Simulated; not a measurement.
Theory: DFT PBE, scalar-relativistic, plane waves, PAW. Cutoff 420 eV, Γ-centred meshes of about 0.25 Å⁻¹ or finer for metals and 0.3 Å⁻¹ for insulators (2π included), Gaussian smearing. No spin polarisation.

Temperature and zero-point effects are left out.

Two forms of SiGe7 were relaxed alike.

A.

Space group P6_3mc (No. 186). a = 8.054 Å, b = 8.054 Å, c = 6.646 Å, α = 90.00°, β = 90.00°, γ = 120.00°
| atom | site | symmetry | x | y | z |
| --- | --- | --- | --- | --- | --- |
| Si | 2b | 3m. | 0.3333 | 0.6667 | 0.5000 |
| Ge | 6c | .m. | 0.6617 | 0.8308 | 0.3770 |
| Ge | 2b | 3m. | 0.6667 | 0.3333 | 0.3676 |
| Ge | 6c | .m. | 0.8326 | 0.6652 | 0.5005 |

B.

Space group P-43m (No. 215). a = 5.718 Å, b = 5.718 Å, c = 5.718 Å, α = 90.00°, β = 90.00°, γ = 90.00°
```json
{"atom": "Si", "site": "1a", "symmetry": "-43m", "x": "0.0000", "y": "0.0000", "z": "0.0000"}
{"atom": "Ge", "site": "4e", "symmetry": ".3m", "x": "0.7533", "y": "0.7533", "z": "0.2467"}
{"atom": "Ge", "site": "3c", "symmetry": "-42.m", "x": "0.5000", "y": "0.5000", "z": "0.0000"}
```

Question: Which is lower in energy, and by how much?

Answer: B is lower, by 15 meV/atom. A has Si and Ge ordered on lonsdaleite sites, space group P6_3mc (No. 186), 23.3 Å³/atom and no gap on its mesh; B has Si and Ge ordered on diamond sites, space group P-43m (No. 215), 23.4 Å³/atom and no gap. Counting Ge atoms around Si (those within 1.25 times the shortest such distance or 1.15 times the sum of covalent radii), A and B both have Si 4. Both come from trial cells of a structure search.

The zero gap of P6_3mc, P-43m may come from the functional, which often closes small gaps. With atoms moved at random, B came back. A had no clear such test and can be a saddle point.

Run times: of two of the runs behind this (PBE cell relaxation; inputs of 8 to 16 atoms), the shorter needed 73 s of wall time and the longer 8 min, on one thread of Intel Xeon Platinum 8259CL (Skylake/Cascade Lake). Launch command: `dft run input.yaml --threads 1 --pin off --max-ram 2560MiB --backend cpu --events-out ev --progress --plain --runs-dir out`. The hosts were shared, so the times are rough. The program was a development build.
